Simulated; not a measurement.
An input:

```yaml
crystal:
  lattice:
    - [14.0, 0.0, 0.0]
    - [0.0, 14.4, 0.0]
    - [0.0, 0.0, 14.8]
  atoms:
    - { symbol: Co, position: [0.5, 0.5, 0.5], spin: 3.0 }
  symmetry: { detect: false, time_reversal: true }
hamiltonian:
  xc: pbe
  pseudopotentials:
    kind: paw
    paw:
      Co: "pseudopotentials/Co.paw"
basis:
  ecutwfc: 420
  fft_grid_basis: typed
kpoints:
  mp_grid: { grid: [1, 1, 1], shift: [0, 0, 0] }
magnetization:
  spin_polarized: true
scf:
  occupations: { method: fermi_dirac, width: 0.01 }
output:
  write_density: true
  write_potential: true
  elf: true
  volumetric_format: npy
```

Output

```
Engine: dft, aarch64-unknown-linux-gnu
Pseudopotentials: kind: paw
Pseudopotential: Co, paw, valence charge 17, recommended cutoff 420 eV (normal) 
Functional definition: PBE
  parameter kappa = 0.804
  parameter beta = 0.06672455060314922
  exchange = pbe_x(kappa = kappa, mu = beta*pi^2/3)
  correlation = pbe_c(beta = beta)
Crystal: 1 atoms, lattice volume = 2983.680 Å³
Basis set: ecut = 420 eV, 58327 PW (Γ)
Bands: 14, of which v1, the nominal top of the filled ones, is band 9 counted from 1 (8 counted from 0)
Symmetry: 1 space group operations
k-points: 1
Non-local potential: Co, projectors of the file, l = 0: 3, l = 1: 2, l = 2: 3, l = 3: 1
PAW form: soft (Blöchl's): semilocal exchange-correlation on the pseudo side does not see the compensation charge
PAW one-centre angular grid: Co, 590 points (default); XC on 64 Gauss nodes
Initial density: superposition of atomic densities (neutral atoms: chi_scale 0, normalization atom)
Starting moments: Σ|m| = 3 μB on 1 of 1 site
Initial wavefunctions: pseudopotential atomic-orbital guess
Functional: x = pbe(κ = 0.804, μ = 0.2195149727645171), c = pbe(β = 0.06672455060314922)
SCF iter   1: F=—  HF=-5120.024458 eV  |F-HF|=—  |Δ(HF+E_count)|=         —  Δρ=8.06e-3 (↑1.82e-3 ↓8.06e-3)  dr2=2.21e0  dr2_m=2.71e-1  M=3.000 μB ∫|m|=3.014 μB  β_m=0.30  ethr=3.10e-3  ⟨swp⟩=8.0  Hψ=216  notcnv=0
Mixer restart at iter 1: flushing history
SCF iter   2: F=—  HF=-5120.444806 eV  |F-HF|=—  |Δ(HF+E_count)|=   4.20e-1  Δρ=2.33e-3 (↑2.33e-3 ↓9.34e-4)  dr2=9.14e-2  dr2_m=2.13e-2  M=3.000 μB ∫|m|=3.017 μB  β_m=0.28  ethr=3.10e-3  ⟨swp⟩=3.0  Hψ=85  notcnv=0
SCF iter   3: F=—  HF=-5120.487604 eV  |F-HF|=—  |Δ(HF+E_count)|=         —  Δρ=6.16e-3 (↑9.84e-4 ↓6.16e-3)  dr2=2.18e-1  dr2_m=2.90e-1  M=3.000 μB ∫|m|=3.039 μB  β_m=0.28  ethr=5.38e-4  ⟨swp⟩=2.5  Hψ=57  notcnv=0
Mixer restart at iter 3: flushing history
SCF iter   4: F=—  HF=-5120.723436 eV  |F-HF|=—  |Δ(HF+E_count)|=   2.36e-1  Δρ=4.94e-3 (↑1.33e-3 ↓4.94e-3)  dr2=1.11e-1  dr2_m=2.02e-1  M=3.000 μB ∫|m|=3.043 μB  β_m=0.64  ethr=5.38e-4  ⟨swp⟩=3.5  Hψ=51  notcnv=0
SCF iter   5: F=—  HF=-5121.020655 eV  |F-HF|=—  |Δ(HF+E_count)|=   2.97e-1  Δρ=2.85e-3 (↑3.01e-4 ↓2.85e-3)  dr2=1.66e-1  dr2_m=4.74e-2  M=3.000 μB ∫|m|=3.042 μB  β_m=0.62  ethr=5.38e-4  ⟨swp⟩=2.5  Hψ=72  notcnv=0  defer=1
SCF iter   6: F=—  HF=-5121.072588 eV  |F-HF|=—  |Δ(HF+E_count)|=   5.19e-2  Δρ=2.56e-3 (↑1.65e-3 ↓2.56e-3)  dr2=3.16e-1  dr2_m=1.91e-2  M=3.000 μB ∫|m|=3.049 μB  β_m=0.49  ethr=5.38e-4  ⟨swp⟩=3.5  Hψ=65  notcnv=0  defer=1
SCF iter   7: F=—  HF=-5121.066463 eV  |F-HF|=—  |Δ(HF+E_count)|=   6.13e-3  Δρ=1.71e-3 (↑4.10e-4 ↓1.71e-3)  dr2=5.94e-2  dr2_m=2.37e-2  M=3.000 μB ∫|m|=3.048 μB  β_m=0.74  ethr=5.38e-4  ⟨swp⟩=3.0  Hψ=70  notcnv=0  defer=1
...
SCF iter  20: F=-5121.128456 eV  HF=-5121.128456 eV  |F-HF|=3.44e-8  |Δ(HF+E_count)|=   4.41e-9  Δρ=1.47e-6 (↑7.04e-8 ↓1.47e-6)  dr2=4.58e-8  dr2_m=1.41e-8  M=3.000 μB ∫|m|=3.047 μB  ethr=9.84e-11  ⟨swp⟩=6.0  Hψ=92  notcnv=0
SCF 1 converged in 20 iterations: F = -5121.128456 eV  dr2 = 4.58e-8
iteration 20: the least curvature of the free energy that was read at this close is 0.001 (0.048 in the run's own bands): near zero (its residual is 0.004), and the free energy falls along no way that was tried (none was if the reading's last walks met no value under 0.05)
WARN: The output density's exchange-correlation potential varies sharply where the density is thin. Do not read a vacuum level from v_tot or v_xc, or from such a field of the output density. On a cell that repeats whose density bears no net charge and no dipole along the vacuum's axis use v_es (v_loc + v_h of the components); under efield.dipole_correction with no amplitude use v_es + v_field, which holds any external_charges[].barrier, or the levels of the report's work_function block, which leave it out; under a non-zero efield.amplitude the vacuum is tilted and has no level; on a cell that repeats and bears such a dipole with no correction it is tilted too, and efield.dipole_correction with no amplitude gives each side of its ramp a level where efield: is served; in a cell that repeats whose density bears a net charge (total_charge, or a fill off its count) it is curved and has none; of a slab under crystal.periodic whose density bears no net charge use v_es, which has a level on each side, short of where the two are joined; of another it falls or rises all the way out and has none; of a slab beside external_charges read slab_vacuum_level instead, which it has where they leave it neutral. The grid or the basis barely resolves most such structure, and the values can differ between equally converged runs; as a rule a tighter scf.convergence.dr2_threshold does not remove it. Where the density itself ripples (under the LDA too) a higher basis.ecutwfc lessens it. The files hold the spikes' plane waves up to the density's cutoff. Files: v_tot_of_output_density and the like, and their columns of v_z.tsv (output.write_potential); v_xc_of_output_density and the like, and their columns of v_comp_z.tsv (output.write_potential_components). Measured: with its Gaussian average of σ = 0.25 Å subtracted twice, the exchange-correlation potential is over 0.1 eV at 6619 of the grid points where the equally averaged density (valence and model cores) is under 1e-3 e/Å³, and 3.25 eV at the most among them, at an averaged density of 4.9e-6 e/Å³. The input density's (outcome.potential() and, of a run that writes arrays, v_tot and v_xc) is over 0.1 eV, so measured, at 6617 points of its own thin density, 3.25 eV at the most. See output.write_potential in the manual, Limitations
SCF converged after 20 iterations
Magnetization: 3.0000 μB (10.0000 up, 7.0000 down)
Absolute magnetization: 3.0466 μB (∫|ρ↑−ρ↓|, with the PAW one-centre terms)
Spin contamination: 0.0044 ħ² per cell (⟨S²⟩ above its minimum at these occupations)
Per-site moments (μB) at R_I (Å): [(3.000000720814785, 5.775)]
Free energy (F): -5121.128456 eV
Harris-Foulkes:  -5121.128456 eV  (|F-HF|=3.44e-8)
Internal energy: -5121.128455 eV  (E = F + TS)
E sigma→0 (E₀):  -5121.128455 eV
Entropy (-TS):   -0.000001 eV (-0.001 meV/atom)
Fermi energy:    -4.004306 eV
--- Per-component energies (eV) ---
  E_band       = -616.877357
  E_kinetic    = 447.198454
  E_local      = -7071.014608  (includes V_loc(G=0)·N_el)
  E_nonlocal   = 471.376723
  E_hartree    = 3119.966088
  E_xc         = -151.866642
  E_vxc        = -195.277021  (∫ρ·V_xc dr)
  E_paw        = -1527.025336  (= ΣΔE_a)
  E_vpaw       = -509.113825  (= ΣTr[D̂ρ^β])
  E_aug_tail   = 0.000080  (compensation charges beyond the density's cutoff)
  E_ewald      = -409.763215
  E_smearing   = -0.000001  (= −TS)
  E_closure    = 0.000000  (closes the sum)
  Σ components = -5121.128456   (vs F -5121.128456, Δ=0.00e0)
--- Band table (eV) ---
  k-point 0 ↑: bands = ["-99.8109", "-63.2075", "-63.1209", "-63.1205", "-6.7298", "-6.7296", "-6.0119", "-5.6796", "-5.6795", "-4.9461", "-1.1389", "-1.1376", "-0.8907", "-0.1150"]
  k-point 0 ↓: bands = ["-97.2165", "-60.6155", "-60.6153", "-60.5393", "-4.3618", "-4.3616", "-4.1311", "-3.8775", "-3.1578", "-3.1574", "-0.6204", "-0.4051", "-0.4016", "-0.0334"]
```

Command:

```sh
dft run input.yaml --threads 4 --pin off --max-ram 8192MiB --backend cpu --events-out ev --progress --plain --runs-dir out
```

On 4 threads of Arm Neoverse N1 (shared host) this took about 55 s of wall time and 210 s of CPU time, with 1.6 GiB at the peak.
